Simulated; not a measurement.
Theory: DFT PBE, scalar-relativistic, plane waves, PAW. All cells share a 420 eV cutoff and Γ-centred k meshes spaced at most about 0.3 Å⁻¹ (about 0.25 or finer for metals, 2π included). No spin polarisation.

These are static total energies at zero pressure.

Question: Which of these relaxed structures of Ta2Al3Sn is the lowest in energy?
A.

```cif
data_structure
_symmetry_space_group_name_H-M 'P-4m2'
_symmetry_Int_Tables_number 115
_cell_length_a 3.9010
_cell_length_b 3.9010
_cell_length_c 7.1713
_cell_angle_alpha 90.000
_cell_angle_beta 90.000
_cell_angle_gamma 90.000
_cell_volume 109.13
loop_
_atom_site_label
_atom_site_type_symbol
_atom_site_symmetry_multiplicity
_atom_site_Wyckoff_symbol
_atom_site_fract_x
_atom_site_fract_y
_atom_site_fract_z
_atom_site_occupancy
Ta1 Ta 2 g 0.50000 0.00000 0.31081 1
Al1 Al 1 a 0.00000 0.00000 0.00000 1
Al2 Al 2 g 0.50000 0.00000 0.68217 1
Sn1 Sn 1 b 0.50000 0.50000 0.00000 1
```

B.

```cif
data_structure
_symmetry_space_group_name_H-M 'P-62m'
_symmetry_Int_Tables_number 189
_cell_length_a 5.1080
_cell_length_b 5.1080
_cell_length_c 4.8129
_cell_angle_alpha 90.000
_cell_angle_beta 90.000
_cell_angle_gamma 120.000
_cell_volume 108.75
loop_
_atom_site_label
_atom_site_type_symbol
_atom_site_symmetry_multiplicity
_atom_site_Wyckoff_symbol
_atom_site_fract_x
_atom_site_fract_y
_atom_site_fract_z
_atom_site_occupancy
Ta1 Ta 2 d 0.33333 0.66667 0.50000 1
Al1 Al 3 f 0.37518 0.00000 0.00000 1
Sn1 Sn 1 b 0.00000 0.00000 0.50000 1
```

C.

```cif
data_structure
_symmetry_space_group_name_H-M 'Cmmm'
_symmetry_Int_Tables_number 65
_cell_length_a 5.6061
_cell_length_b 9.3364
_cell_length_c 4.5875
_cell_angle_alpha 90.000
_cell_angle_beta 90.000
_cell_angle_gamma 90.000
_cell_volume 240.11
loop_
_atom_site_label
_atom_site_type_symbol
_atom_site_symmetry_multiplicity
_atom_site_Wyckoff_symbol
_atom_site_fract_x
_atom_site_fract_y
_atom_site_fract_z
_atom_site_occupancy
Ta1 Ta 4 f 0.25000 0.25000 0.50000 1
Al1 Al 4 i 0.50000 0.31407 0.00000 1
Al2 Al 2 d 0.00000 0.00000 0.50000 1
Sn1 Sn 2 b 0.50000 0.00000 0.00000 1
```

D.

```cif
data_structure
_symmetry_space_group_name_H-M 'P6/mmm'
_symmetry_Int_Tables_number 191
_cell_length_a 5.0033
_cell_length_b 5.0033
_cell_length_c 5.5900
_cell_angle_alpha 90.000
_cell_angle_beta 90.000
_cell_angle_gamma 120.000
_cell_volume 121.18
loop_
_atom_site_label
_atom_site_type_symbol
_atom_site_symmetry_multiplicity
_atom_site_Wyckoff_symbol
_atom_site_fract_x
_atom_site_fract_y
_atom_site_fract_z
_atom_site_occupancy
Ta1 Ta 2 d 0.33333 0.66667 0.50000 1
Al1 Al 2 c 0.33333 0.66667 0.00000 1
Al2 Al 1 a 0.00000 0.00000 0.00000 1
Sn1 Sn 1 b 0.00000 0.00000 0.50000 1
```

Answer: B. The next of these, A, lies 267 meV/atom higher. Forms: B P-62m; A P-4m2; C Cmmm; D P6/mmm. Counting all near atoms (those within 1.25 times the shortest distance at each site; a plus sign parts nearer from farther groups; a slash parts the counts of unlike sites): B has Ta 12, Al 12, Sn 12; A has Ta 9, Al 9/12, Sn 12; C has Ta 8, Al 8/11, Sn 2+16; D has Ta 8, Al 8, Sn 8. Origin: A, C and D, invented; B, invented, then shaken at random and relaxed again. Shaken at random and relaxed again, C falls into a cell with space group Amm2 (No. 38), 0.37 eV/atom lower and the lowest form computed, so it is a saddle point or a shallow minimum.

These runs have no spin–orbit coupling, which can matter for Ta. Cells without such a test can be saddle points. Some candidate types were left out of the draw beforehand, so a known form may be missing.
